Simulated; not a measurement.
¹⁷O NMR of the central transition in Si2N2O at a changed volume

Cell: a measured structure from the Crystallography Open Database (COD), relaxed with PBE at fixed cell and then changed (volume scaled by 1.06, ions relaxed).

Space group Cmc2_1 (No. 36); a = 9.0429, b = 5.6007, c = 4.9441 Å.

| site | Wyckoff | site symmetry | x | y | z |
| --- | --- | --- | --- | --- | --- |
| Si | 8b | 1 | 0.1779 | 0.8518 | 0.7252 |
| N | 8b | 1 | 0.2233 | 0.8775 | 0.3833 |
| O | 4a | m.. | 0.5000 | 0.3019 | 0.7671 |

One atom of each set is listed; the run and its k-mesh use a cell of 10 atoms with edges of 5.32, 5.32, 4.94 Å.

The numbers come from a DFT calculation (PBE, plane waves and PAW, scalar-relativistic, 420 eV cutoff, Γ-centred 7×7×6 k-points, Fermi–Dirac smearing 0.02 eV).

¹⁷O has I = 5/2 and Q = -25.58 mb (Pyykkö 2018); at 18.8 T its Larmor frequency is ν₀ = 108.6 MHz. Only the quadrupole interaction is simulated: positions count from each site's isotropic chemical shift, and J coupling is left out, as are shift anisotropy and dipolar coupling, which fast spinning averages.

Question: Give C_Q, η, the quadrupolar product P_Q = |C_Q|(1 + η²/3)^½, the second-order isotropic shift and the breadth of the pattern (fast magic-angle spinning) for each O site.

Answer: 

```tsv
site	first shell	C_Q (MHz)	η	P_Q (MHz)	δ_QIS (ppm)	breadth (kHz)
O	2 Si at 1.65 Å, angle 156°	-6.18	0.06	6.19	-19.5	4.62
```

δ_QIS = −(ν_Q²/30ν₀²)[I(I+1) − 3/4](1 + η²/3) × 10⁶ ppm with ν_Q = 3|C_Q|/[2I(2I−1)]; it falls as 1/B₀² in ppm, and the breadth as 1/B₀ in kHz.

At O V_zz runs parallel to the line that joins its two neighbours (within 1°).

Run time: the run behind this (10 atoms in its input) took 28 s on 4 threads of Intel Xeon Platinum 8488C (Sapphire Rapids), with a peak memory of 0.64 GiB. Launch command: `dft run input.yaml --threads 4 --pin off --max-ram 8192MiB --backend cpu --events-out ev --progress --plain --runs-dir out`. The host was shared with other jobs. The program was a development build.
